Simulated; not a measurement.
Cd2TeSe as one 4-atom ordering (P-4m2) on the zincblende lattice, relaxed with r2SCAN, was run in a PAW code under altered settings. All numbers are computed, without spin polarisation but where a row says otherwise.

```yaml
crystal:
  lattice:
    - [4.49609, 0.00000, 0.00000]
    - [0.00000, 4.49609, 0.00000]
    - [0.00000, 0.00000, 6.32285]
  atoms:
    - { symbol: Se, position: [0.00000, 0.00000, 0.00000] }
    - { symbol: Cd, position: [0.00000, 0.50000, 0.76783] }
    - { symbol: Te, position: [0.50000, 0.50000, 0.50000] }
    - { symbol: Cd, position: [0.50000, 0.00000, 0.23217] }
```

The base run's other keys:
```yaml
kpoints:
  mp_grid: { grid: [4, 4, 2] }
hamiltonian:
  xc: hse06
scf:
  occupations: { method: fixed }
  n_extra_bands: 5
```

It takes 19 iterations with 2477 plane waves at 420 eV and 12 k points, and leaves a mean stress of +0.21 GPa. The gap over this mesh is 1.320 eV. It ran on 4 threads of Arm Neoverse N1, with other jobs on the host.

Outcomes, with energy and stress as changes against the base:

| setting | outcome | ΔF (meV/atom) | Δ mean stress (GPa) | gap on the mesh (eV) | iterations | wall time |
| --- | --- | --- | --- | --- | --- | --- |
| hamiltonian.xc: hf | converged | – | +4.0 | 7.087 | 26 | 69 s |
| PBE hybrid, exx coeff 0.15, omega 0.1 1/Å | converged | – | +0.3 | 1.120 | 16 | 45 s |
| hamiltonian.pseudopotentials: nc (cutoff then 1170 eV) | cut off | – | – | – | 13 | 2.7 min |

A dash marks a value that wasn't obtained or can't be compared. «Cut off» means the job's short time limit, which needn't be the setting's fault. Stress is positive in compression. The base took 53 s. The base's mesh is coarse for a hybrid, so its own values aren't converged.

- hamiltonian.xc: hf. The mean stress moves by +4.0 GPa and the gap on the mesh by +5.768 eV (to 7.087). It's another functional on the same cell, so totals aren't comparable.
- PBE hybrid, exx coeff 0.15, omega 0.1 1/Å. That is 15 % exact exchange, screened with ω = 0.1 1/Å, against HSE06's 25 % screened at 0.208 1/Å. The mean stress moves by +0.3 GPa and the gap on the mesh by -0.199 eV (to 1.120). Totals of different functionals aren't comparable. The program warns that on this mesh the truncation of the exchange isn't bounded, so part of the change can be an error of the mesh.
- hamiltonian.pseudopotentials: nc. It was cut off at its time limit, after 13 iterations (the base needs 19).

No spin-orbit coupling is included; it can move band edges with weight on the heavy atoms by tenths of an eV.

The program warns that its thresholds are loose for a hybrid's stress.

The meshes of the hybrids are coarse, so their gaps aren't converged to the digits shown.
